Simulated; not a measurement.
All numbers below come from an electronic-structure code, DFT PBE, scalar-relativistic, plane waves, PAW. Cutoff 420 eV, Γ-centred meshes of about 0.25 Å⁻¹ or finer for metals and 0.3 Å⁻¹ for insulators (2π included), Gaussian smearing. No spin polarisation.

All energies are static (0 K, no zero-point motion).

Two relaxed structures of La3YO2:

A.

Space group R-3m:H (No. 166). a = 7.821 Å, b = 7.821 Å, c = 9.315 Å, α = 90.00°, β = 90.00°, γ = 120.00°
```tsv
atom	site	symmetry	x	y	z
La	9d	.2/m	0.8333	0.6667	0.1667
Y	3b	-3m	0.0000	0.0000	0.5000
O	6c	3m	0.0000	0.0000	0.7396
```

B.

Space group Pm (No. 6). a = 5.936 Å, b = 3.690 Å, c = 6.269 Å, α = 90.00°, β = 92.63°, γ = 90.00°
```json
{"atom": "La", "site": "1b", "symmetry": "m", "x": "0.2320", "y": "0.5000", "z": "0.1931"}
{"atom": "La", "site": "1a", "symmetry": "m", "x": "0.2657", "y": "0.0000", "z": "0.6948"}
{"atom": "La", "site": "1a", "symmetry": "m", "x": "0.7394", "y": "0.0000", "z": "0.3069"}
{"atom": "Y", "site": "1b", "symmetry": "m", "x": "0.7660", "y": "0.5000", "z": "0.8076"}
{"atom": "O", "site": "1b", "symmetry": "m", "x": "0.5124", "y": "0.5000", "z": "0.5122"}
{"atom": "O", "site": "1a", "symmetry": "m", "x": "0.9845", "y": "0.0000", "z": "0.9854"}
```

Task: Which would you expect to be lower, and how large is the difference?

Result: A is lower, by 49 meV/atom. A has space group R-3m (No. 166), 27.4 Å³/atom and no gap on its mesh; B has space group Pm (No. 6), 22.9 Å³/atom and no gap. Counting O atoms around La and Y (those within 1.25 times the shortest such distance or 1.15 times the sum of covalent radii, 1.27 where that leaves under three), A has La 2, Y 2 and B has La 3, Y 3. The lower one is the more open, so pressure narrows the difference. In A, around La lie 2 O at 2.42 Å, 4 Y at 3.84–3.91 Å and 8 La at 3.84–3.91 Å; Y is surrounded by 2 O at 2.23 Å and 12 La at 3.84–3.91 Å; O has 1 Y at 2.23 Å and 3 La at 2.42 Å. In B, La on its first site is surrounded by 3 O at 2.54–2.66 Å, 10 La at 3.56–3.69 Å, 1 Y at 3.59 Å and 1 Y at 4.07 Å; around Y lie 1 O at 2.33 Å, 2 O at 2.49 Å, 9 La at 3.54–3.64 Å, 2 Y at 3.69 Å and 1 La at 4.07 Å; O on its first site is surrounded by 1 Y at 2.33 Å and 5 La at 2.54–2.65 Å; 3 more sites not described. Both come from trial cells of a structure search, whose lowest cell (P4/mmm, 22.8 Å³/atom) lies 43 meV/atom below the lower of the two.

With atoms moved at random, A came back. B had no clear such test and can be a saddle point. Some types were kept out of the candidates beforehand, so the set may lack a known form.

Timing: 3 of the runs behind this (PBE cell relaxation; inputs of 6 atoms) needed 39 s to 5.3 min of wall time each, on one thread of Intel Xeon Platinum 8488C (Sapphire Rapids). Launch command: `dft run input.yaml --threads 1 --pin off --max-ram 2560MiB --backend cpu --events-out ev --progress --plain --runs-dir out`. The hosts were shared with other jobs. The program was a development build.
